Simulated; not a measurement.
input.yaml

```yaml
crystal:
  lattice:
    - [-2.9239542864, 3.3317895466, 1.3262344361]
    - [3.3317895466, -2.9239542864, 1.3262344361]
    - [1.8950475135, 1.8950475135, -0.5792834102]
  atoms:
    - { symbol: Pd, position: [0.007850003, 0.992149997, 0.0] }
    - { symbol: Pd, position: [0.742149997, 0.257850003, 0.5] }
hamiltonian:
  xc: blyp
  pseudopotentials:
    kind: paw
    paw:
      Pd: "pseudopotentials/Pd.paw"
basis:
  ecutwfc: 420
  fft_grid_basis: typed
kpoints:
  mp_grid: { grid: [13, 13, 13], shift: [0, 0, 0] }
magnetization:
  spin_polarized: false
scf:
  occupations: { method: fermi_dirac, width: 0.1 }
  lower_state_search: "off"
output:
  stress: true
```

Output

```
Engine: dft, x86_64-unknown-linux-gnu
Pseudopotentials: kind: paw
Pseudopotential: Pd, paw, valence charge 18, recommended cutoff 420 eV (normal) 
Functional definition: BLYP
  parameter beta = 0.0042
  parameter a = 0.04918
  parameter b = 0.132
  parameter c = 0.2533
  parameter d = 0.349
  exchange = b88_x(beta = beta)
  correlation = lyp_c(a = a, b = b, c = c, d = d)
Crystal: 2 atoms, lattice volume = 32.923 Å³
Basis set: ecut = 420 eV, 655 PW (Γ), exchange–correlation on 64×64×40 points (8 copies of the dense FFT grid, shifted against one another)
Bands: 22, of which v1, the nominal top of the filled ones, is band 18 counted from 1 (17 counted from 0)
Symmetry: 4 space group operations
Space group: C2/c (ITA 15), of the structure as read, at distance tolerance 3.2e-5 Å
k-points: 595 of 2197
Non-local potential: Pd, projectors of the file, l = 0: 2, l = 1: 2, l = 2: 2, l = 3: 1
PAW form: soft (Blöchl's): semilocal exchange-correlation on the pseudo side does not see the compensation charge
PAW frozen core: Pd, regenerated for the run's functional, and the local potential with it (the file was generated under x = pbe(κ = 0.804, μ = 0.2195149727645171), c = pbe(β = 0.06672455060314922))
PAW one-centre angular grid: Pd, 590 points (default); XC on 64 Gauss nodes
Initial density: superposition of atomic densities (neutral atoms: chi_scale 0, normalization atom), corrected by the library's trained network
Initial wavefunctions: pseudopotential atomic-orbital guess
Functional: x = b88, c = lyp
SCF iter   1: F=—  HF=-13975.045507 eV  |F-HF|=—  |Δ(HF+E_count)|=         —  Δρ=1.48e-2  dr2=6.77e-2  ethr=1.77e-3  ⟨swp⟩=5.0  Hψ=59011  notcnv=0
SCF iter   2: F=—  HF=-13975.033376 eV  |F-HF|=—  |Δ(HF+E_count)|=   1.21e-2  Δρ=6.56e-3  dr2=1.47e-2  ethr=1.88e-4  ⟨swp⟩=1.0  Hψ=17850  notcnv=0
SCF iter   3: F=—  HF=-13975.031136 eV  |F-HF|=—  |Δ(HF+E_count)|=   2.24e-3  Δρ=1.82e-3  dr2=1.14e-3  ethr=4.08e-5  ⟨swp⟩=2.5  Hψ=18761  notcnv=0
SCF iter   4: F=—  HF=-13975.031218 eV  |F-HF|=—  |Δ(HF+E_count)|=   8.21e-5  Δρ=4.20e-4  dr2=4.84e-5  ethr=3.18e-6  ⟨swp⟩=2.4  Hψ=17938  notcnv=0
SCF iter   5: F=—  HF=-13975.031247 eV  |F-HF|=—  |Δ(HF+E_count)|=   2.97e-5  Δρ=1.28e-4  dr2=5.32e-6  ethr=1.35e-7  ⟨swp⟩=2.2  Hψ=17190  notcnv=0
SCF iter   6: F=—  HF=-13975.031250 eV  |F-HF|=—  |Δ(HF+E_count)|=   2.30e-6  Δρ=3.42e-5  dr2=4.58e-7  ethr=1.48e-8  ⟨swp⟩=2.1  Hψ=17161  notcnv=0
SCF iter   7: F=-13975.031250 eV  HF=-13975.031250 eV  |F-HF|=1.42e-10  |Δ(HF+E_count)|=   1.61e-7  Δρ=7.35e-6  dr2=2.04e-8  ethr=2.78e-10  ⟨swp⟩=4.0  Hψ=43332  notcnv=0
SCF 1 converged in 7 iterations: F = -13975.031250 eV  dr2 = 2.04e-8
SCF converged after 7 iterations
Free energy (F): -13975.031250 eV
Harris-Foulkes:  -13975.031250 eV  (|F-HF|=1.42e-10)
Internal energy: -13974.922867 eV  (E = F + TS)
E sigma→0 (E₀):  -13974.977058 eV
Entropy (-TS):   -0.108383 eV (-54.192 meV/atom)
Fermi energy:    17.622296 eV
--- Per-component energies (eV) ---
  E_band       = -342.718951
  E_kinetic    = 1028.116468
  E_local      = -3890.202221  (includes V_loc(G=0)·N_el)
  E_nonlocal   = 432.117818
  E_hartree    = 1578.586309
  E_xc         = -331.293644
  E_vxc        = -414.822850  (∫ρ·V_xc dr)
  E_paw        = -7536.373731  (= ΣΔE_a)
  E_vpaw       = -655.104328  (= ΣTr[D̂ρ^β])
  E_aug_tail   = 0.000411  (compensation charges beyond the density's cutoff)
  E_ewald      = -5256.047932
  E_core_change = 0.173656  (= ΣΔE_core)
  E_smearing   = -0.108383  (= −TS)
  E_closure    = 0.000000  (closes the sum)
  Σ components = -13975.031250   (vs F -13975.031250, Δ=0.00e0)
--- Stress (GPa, compression-positive) ---
        5.745246      -0.027170      -0.063724
       -0.027170       5.745246      -0.063724
       -0.063724      -0.063724       5.343909
  P = ⅓ Tr σ = 5.6115 GPa (56.115 kbar)
```

Time and hardware: the BLYP equation of state behind this (2 atoms in its input) took 8.3 s (wall time) on 2 threads (processor not recorded). The program was a development build.
